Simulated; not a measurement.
A Ti vacancy and an O vacancy, 3.49 Å apart on the ideal sites in rutile TiO2, 70 atoms, charge 0

All numbers come from an electronic-structure code (PAW, plane waves, no spin–orbit coupling) at the single k point (¼, ¼, ¼) without its symmetry partners. The atoms were relaxed with PBEsol in a fixed cell; other functionals are single points on those atoms unless said otherwise. The valence top and gap of the host come from its small cell on a dense mesh, with the band extrema sought between the mesh points, lined up by the mean potential, PBEsol gap 1.87 eV, r²SCAN gap 2.24 eV.

Cell: a = 9.183 Å, b = 9.183 Å, c = 8.817 Å, α = 90.00°, β = 90.00°, γ = 90.00°.

Nearest atoms after relaxation, from the placed atom (for vacancies from the middle of the vacant sites): O at 1.69 Å, O at 1.69 Å, O at 2.21 Å, Ti at 2.48 Å, Ti at 2.48 Å, O at 2.49 Å, O at 2.93 Å, O at 2.93 Å.

Chemical potentials μ are those of reference phases of the elements at zero temperature by the same functional (the usual solids, diamond for C, grey Sn, and the molecules H2, N2, O2, F2, Cl2, Br2 and S8).

```tsv
functional	E(defect) − E(host) − Σ nμ + q·E_VBM (eV)	monopole (eV)	alignment (eV)	formation energy at E_F = VBM (eV)	moment (μB)	wall time, shared host
PBEsol	14.75	0.00	0.00	14.75	0.0	26 s on NVIDIA GB300 (relaxation)
r²SCAN	16.14	0.00	0.00	16.14	0.0	13 s on NVIDIA GB300
```

r²SCAN one-electron levels near the gap (the ten most localised at most), from the host's valence top:

```tsv
level (eV)	spin	filling	atoms sharing it	element of the atom with most weight
-0.21	up	0.00	43.9	spread
-0.21	down	0.00	43.9	spread
2.34	up	0.00	14.4	Ti
2.34	down	0.00	14.4	Ti
2.42	up	0.00	24.6	spread
2.42	down	0.00	24.6	spread
2.51	up	0.00	16.6	Ti
2.51	down	0.00	16.6	Ti
```

PBEsol tends to spread a hole over several anions where a hybrid would trap it on one, and single points on PBEsol atoms lack that distortion.

All elements are taken at their own reference at once; growth conditions shift these energies, within the limits that competing phases set.

One k point and a cell of this size can leave errors of several tenths of an eV in such numbers.

The missing oxygen only half compensates the missing titanium. In the ionic picture, a neutral Ti vacancy lacks four electrons and a neutral O vacancy supplies two, so the pair should keep two holes. The empty level at -0.21 eV, present in both spin channels and spread over 43.9 atoms, fits that count and suggests holes in O 2p valence states rather than a deep acceptor level. The same electron transfer probably explains why no filled Ti 3d level appears in the gap, although reduced Ti is the usual signature of oxygen deficiency in this oxide. The empty Ti-weighted levels from 2.34 eV upwards lie above the r²SCAN gap and are best read as conduction states.

Both functionals give a very large formation energy, as expected when strong, largely ionic Ti–O bonding is broken and the removed Ti(IV) is returned to the metal. Without the separate vacancies in matching charge states, this cost doesn't show whether the two attract each other.
